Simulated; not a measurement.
# Two states of VO

```
CELL_PARAMETERS angstrom
2.15257 2.15257 0.00000
-2.15257 2.15257 0.00000
0.00000 0.00000 4.30513
ATOMIC_POSITIONS crystal
V 0.00000 0.00000 0.00000
V 0.50000 0.50000 0.50000
O 0.00000 0.00000 0.50000
O 0.50000 0.50000 0.00000
```

Single point with PBE, with U_eff = 5.34 eV on V d (all-electron-ortho-atomic projectors). Cutoff 420 eV, PAW datasets, 7×7×5 Γ-centred k mesh, fermi-dirac filling (width 0.1 eV).

State A: V1 up, V2 up (collinear spin). State B: V1 up, V2 down (collinear spin).

Problem. Compare the two self-consistent states.

Solution. State B is lower by 102.4 meV an atom at zero smearing.

```
state  free energy (meV/atom)  largest moment in a small sphere (μB)  net moment (μB/cell)  gap on mesh (eV)  pressure (GPa)  largest force (eV/Å)
    A                   102.4                                   2.29                  6.00              2.36            24.6                  0.00
    B                     0.0                                   2.25                  0.00              3.22            19.5                  0.00
```

Origin: a known structure type with other elements, at an estimated volume, so it need not be a known compound. Caveats: atoms or cell far from equilibrium; an odd or shifted mesh can miss the band edges, so this level's true gap may be smaller.

Of two timed runs behind this (inputs of 4 atoms), the shorter needed 17 s of wall time and the longer 18 s, on one thread (processor not recorded). The program was a development build.
